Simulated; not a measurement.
The calculation used an electronic-structure code, DFT PBE, scalar-relativistic, plane waves, PAW. All cells share a 420 eV cutoff and Γ-centred k meshes spaced about 0.3 Å⁻¹ or finer (0.25 for metals, 2π included). No spin polarisation.

All energies are static (0 K, no zero-point motion).

Compare these two cells of Zr₄ScCu, each relaxed at this level.

A.

```yaml
crystal:
  lattice:
    - [3.06332, -4.69299, 0.00000]
    - [3.06332, 4.69299, 0.00000]
    - [0.00000, 0.00000, 4.79202]
  atoms:
    - { symbol: Zr, position: [0.33842, 0.66158, 0.00000] }
    - { symbol: Zr, position: [0.66158, 0.33842, 0.00000] }
    - { symbol: Zr, position: [0.50000, 0.00000, 0.50000] }
    - { symbol: Zr, position: [0.00000, 0.50000, 0.50000] }
    - { symbol: Sc, position: [0.00000, 0.00000, 0.00000] }
    - { symbol: Cu, position: [0.50000, 0.50000, 0.50000] }
```

B.

```yaml
crystal:
  lattice:
    - [3.22644, 0.00000, 0.00000]
    - [-1.61322, 2.79418, 0.00000]
    - [0.00000, 0.00000, 14.59332]
  atoms:
    - { symbol: Zr, position: [0.66667, 0.33333, 0.81649] }
    - { symbol: Zr, position: [0.66667, 0.33333, 0.35528] }
    - { symbol: Zr, position: [0.33333, 0.66667, 0.64472] }
    - { symbol: Zr, position: [0.33333, 0.66667, 0.18351] }
    - { symbol: Sc, position: [0.00000, 0.00000, 0.00000] }
    - { symbol: Cu, position: [0.00000, 0.00000, 0.50000] }
```

Problem. Which would you expect to be lower, and how large is the difference?

Solution. B is lower, by 151 meV/atom. A has space group Cmmm (No. 65), 23.0 Å³/atom and no gap on its mesh; B has space group P-3m1 (No. 164), 21.9 Å³/atom and no gap. Counting all near atoms (those within 1.25 times the shortest distance at each site; a plus sign parts nearer from farther groups; a slash parts the counts of unlike sites), A has Zr 8/12, Sc 18, Cu 8 and B has Zr 12/3+9, Sc 12, Cu 6+6. The denser one is the lower, and pressure would at first widen the difference. Even the lower one lies +0.07 eV/atom against the reference forms of the elements (uncorrected), so neither is stable at this level. Both come from trial cells of a structure search, whose lowest cell (P2_1/m, 21.9 Å³/atom) lies 24 meV/atom below the lower of the two.

Trial moments fell under 0.15 μB along the way in Cmmm and P-3m1; another start might hold them. With atoms moved at random, B (by 24 meV/atom) fell into a lower structure. A had no clear such test and can be a saddle point. Some structure types and database cells were kept out of the candidates from the start, so a known form may be missing.

Wall-clock times, where recorded: PBE single point (2 runs, 6 atoms), 57 to 85 s each on one thread; PBE cell relaxation (3 runs, 6 to 12 atoms), 2 to 9.5 min each on one thread; PBE phonon run, 27 min on 3 threads. They ran on Arm Neoverse N1. Launch command of the longest: `dft run input.yaml --threads 3 --pin off --max-ram 7680MiB --backend cpu --events-out ev --progress --plain --runs-dir out`. The times give a sense of scale, and aren't a controlled comparison. The hosts were shared, and the program was a development build.
